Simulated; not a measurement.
**CaMn2As2 (P-3m1): equation of state**

One table from this session's results is given with a row withheld; the runs are named, their logs left out.

Method: DFT PBE, scalar-relativistic, plane waves, PAW.

**The system as given**

The structure is trigonal, space group P-3m1 (No. 164). The conventional cell has a = 4.155 Å, b = 4.155 Å, c = 6.957 Å, α = 90.00°, β = 90.00°, γ = 120.00°. Around Ca (site symmetry -3m) lie 6 As at 3.02 Å. Mn (site symmetry 3m) has 4 As at 2.44 to 2.55 Å as nearest neighbours. As (site symmetry 3m) is surrounded by 4 Mn at 2.44 to 2.55 Å and 3 Ca at 3.02 Å.

Coordinates:

```
Ca Mn As
1.0
     4.15461    0.00000    0.00000
    -2.07731    3.59800    0.00000
     0.00000    0.00000    6.95726
Ca Mn As
1 2 2
Direct
  0.00000 0.00000 0.00000
  0.33333 0.66667 0.61360
  0.66667 0.33333 0.38640
  0.33333 0.66667 0.26332
  0.66667 0.33333 0.73668
```

This cell comes from an earlier session at PBE: 20.800 Å³/atom at 0.01 GPa, on a 12×12×6 mesh. The large moments point both ways and cancel.

Volume factors to run: 0.980, 1.020, 0.960, 1.040.

The first run:

The input, input.yaml:

```yaml
crystal:
  lattice:
    - [4.1267284526, 0.0, 0.0]
    - [-2.0633642263, 3.5738516745, 0.0]
    - [0.0, 0.0, 6.9105649996]
  atoms:
    - { symbol: Ca, position: [0.0, 0.0, -1.6637e-06] }
    - { symbol: Mn, position: [0.3333333333, 0.6666666667, 0.6135962107], spin: 3.83 }
    - { symbol: Mn, position: [0.6666666667, 0.3333333333, 0.3864048993], spin: -3.83 }
    - { symbol: As, position: [0.3333333333, 0.6666666667, 0.263316104] }
    - { symbol: As, position: [0.6666666667, 0.3333333333, 0.7366844496] }
basis:
  ecutwfc: 420
  ecutrho_ratio: 4
kpoints:
  mp_grid: { grid: [12, 12, 6] }
hamiltonian:
  xc: pbe
scf:
  occupations: { method: gaussian, width: 0.05 }
output:
  forces: true
  stress: true
  eigenvalues: true
  populations: true
magnetization:
  spin_polarized: true
relax:
  f_tol: 0.01
  max_steps: 40
  cell: { stress_tol: 0.1, fix: [volume] }
```

Launch:

```bash
> dft run input.yaml --threads 4 --pin off --max-ram 10240MiB --backend cpu --events-out ev --progress --plain --runs-dir out
```

Steps of the session up to this table: Volume × 0.980; At 1.020 of the relaxed volume; At 0.960 of the relaxed volume; At 1.040 of the relaxed volume.

One of the session's tables, all rows but one given; the rest of the session is left out.

It belongs to the step «The fit». 

```
volume (Å³/atom)  energy (meV/atom)  pressure (GPa)  moment of atom 2 (μB)
          19.968               5.93            2.32                   3.37
          20.384                  ?               ?                      ?
          20.800               0.00            0.01                   3.49
          21.216               1.27           -1.00                   3.54
          21.632               5.03           -1.92                   3.59
```

**Question.** Estimate the row for volume (Å³/atom) = 20.384.

Worked estimate for «energy (meV/atom)». A straight line through the neighbours (19.968, 5.93) and (20.800, 0.00) gives 5.93 + (0.00 − 5.93) × (20.384 − 19.968) / (20.800 − 19.968) = 2.96; a parabola fitted to 3 rows on both sides gives 1.55.

As computed: energy (meV/atom): 1.47; pressure (GPa): 1.11; moment of atom 2 (μB): 3.43. In «energy (meV/atom)» the line misses by +1.49 and the parabola by +0.08.

Limits of these values: Warnings in the runs' records: stability check not made.

Cost: 5 of the runs behind this (inputs of 5 atoms) took 32 to 54 s of wall time each (median 38 s), on 4 threads of AMD EPYC 9R45 (Zen 5). The hosts were shared, so the times are rough. The program was a development build.
